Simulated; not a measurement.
Calculated O-17 NMR of the central transition for SnO at a changed volume

Cell: a COD entry, relaxed with PBE at fixed cell and then changed (volume scaled by 1.06, ions relaxed).

Space group Cmce (No. 64); a = 5.0981, b = 5.8322, c = 11.3381 Å.

| site | Wyckoff | site symmetry | x | y | z |
| --- | --- | --- | --- | --- | --- |
| Sn | 8f | m.. | 0.0000 | 0.7501 | 0.3534 |
| O | 8e | .2. | 0.7500 | 0.4999 | 0.7500 |

One atom of each set is listed; the run and its k-mesh use a cell of 8 atoms with edges of 3.87, 3.87, 11.34 Å.

Computed with an electronic-structure code: DFT, PBE, plane waves and PAW, scalar-relativistic, 420 eV cutoff, Γ-centred 8×8×3 k-points, Fermi–Dirac smearing 0.02 eV.

O-17 has I = 5/2 and Q = -25.58 mb (Pyykkö 2018); at 23.5 T its Larmor frequency is ν₀ = 135.7 MHz. Only the quadrupole interaction is simulated: positions count from each site's isotropic chemical shift, and J coupling is left out, as are shift anisotropy and dipolar coupling, which fast spinning averages.

Task: Simulate the second-order pattern (fast magic-angle spinning, Gaussian broadening 0.02 kHz) of site O (4 Sn at 2.26 Å).

Result: The calculation gives C_Q = 2.77 MHz and η = 0.79, so ν_Q = 0.415 MHz and the centre of gravity lies at -3.01 ppm (-0.408 kHz).

```
offset (kHz)  height
      -0.984       0
      -0.951       0
      -0.917       7
      -0.884       8
      -0.851      12
      -0.817      19
      -0.784      20
      -0.750      21
      -0.717      22
      -0.684      23
      -0.650      25
      -0.617      27
      -0.583      29
      -0.550      33
      -0.516      59
      -0.483     100
      -0.450      79
      -0.416      78
      -0.383      87
      -0.349      65
      -0.316      54
      -0.283      47
      -0.249      43
      -0.216      39
      -0.182      37
      -0.149      34
      -0.116      32
      -0.082      31
      -0.049      29
      -0.015      21
       0.018       1
       0.051       0
```

Without spin–orbit coupling (the program notes it for Sn) the gradients can shift by some per cent, and by up to a factor of two, as the program warns. The database positions were far from equilibrium, so the relaxed structure may not be the compound's real one.

The run behind this (8 atoms in its input) took 63 s (wall time) on one thread of Intel Xeon 6975P-C (Granite Rapids), with a peak memory of 0.61 GiB. Launch command: `dft run input.yaml --threads 1 --pin off --max-ram 3072MiB --backend cpu --events-out ev --progress --plain --runs-dir out`. The host was shared, and the program was a development build.
